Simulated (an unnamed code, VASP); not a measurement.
# Two plane-wave programs on BN

File INCAR:

```
PREC = Accurate ; ENCUT = 600
EDIFF = 1E-6 ; ISMEAR = -1
SIGMA = 0.08 ; LREAL = False
LASPH = True ; NELM = 80
ALGO = Normal ; ISIF = 3
LWAVE = False ; LCHARG = False
GGA = PS ; IBRION = 2
NSW = 60 ; EDIFFG = -0.005
```

The input KPOINTS:

```
regular mesh
0
Gamma
  17 17 17
```

The input POSCAR:

```
BN
1.0
    0.0000000000      2.1544346900      2.1544346900
    2.1544346900      0.0000000000      2.1544346900
    2.1544346900      2.1544346900      0.0000000000
B N
1 1
Direct
    0.0000000000      0.0000000000      0.0000000000
    0.2500000000      0.2500000000      0.2500000000
```

Input for the unnamed code:

```yaml
crystal:
  lattice:
    - [0.0, 2.15443469, 2.15443469]
    - [2.15443469, 0.0, 2.15443469]
    - [2.15443469, 2.15443469, 0.0]
  atoms:
    - { symbol: B, position: [0.0, 0.0, 0.0] }
    - { symbol: "N", position: [0.25, 0.25, 0.25] }
kpoints:
  mp_grid: { grid: [17, 17, 17] }
scf:
  occupations: { method: fermi_dirac, width: 0.08 }
hamiltonian:
  xc: pbesol
  pseudopotentials: { kind: paw }
output:
  forces: true
  stress: true
  write_density: true
  write_potential: true
  elf: true
  volumetric_format: npy
relax:
  f_tol: 0.005
  max_steps: 40
  cell: {}
```

Alike in both runs: task relaxation of cell and atoms; functional PBEsol; k mesh 17 × 17 × 17; occupations fermi-dirac, width 0.08 eV; no spin polarisation.

|  | VASP | unnamed code |
| --- | --- | --- |
| version | VASP 6.6.1 | unnamed code |
| potentials or method | VASP PAW PBE potentials, release 64 (B, N) | PAW with the unnamed code's default frozen-core files, scalar-relativistic |
| plane-wave cutoff (eV) | 600 | 420 |
| valence electrons in the cell | 8 | 8 |

The unnamed code gave:

| Item | Value |
| --- | --- |
| gap on the k mesh at the Fermi level, each at its own relaxed structure (eV) | 4.34 |
| relaxed volume (Å³/atom) | 5.86 |
| relaxed cell length with the largest relative difference (Å) | 2.550 |
| energy change over the relaxation (meV/atom) | -1474 |

Q: What did VASP give for the same quantities?

A: gap on the k mesh at the Fermi level, each at its own relaxed structure (eV): 4.33; relaxed volume (Å³/atom): 5.87; relaxed cell length with the largest relative difference (Å): 2.551; energy change over the relaxation (meV/atom): -1476.

Caveats: the volume moved by over 15 % (VASP); the PAW data sets were made with another functional, which shifts forces and pressure a little (VASP); an odd mesh through Γ misses points on the zone boundary, where band edges often lie.

Time and hardware:

- unnamed code: 20 s of wall time on 1 thread of an Arm Neoverse V2, started by `dft run input.yaml --threads 1 --pin off --max-ram 2048MiB --backend cpu --events-out ev --progress --plain --runs-dir out`.

Each time is that of a single run on a host shared with other jobs, which can slow it. The unnamed code's time covers its whole relaxation, of 9 steps. The unnamed code was a development build. These times show the scale of the cost.
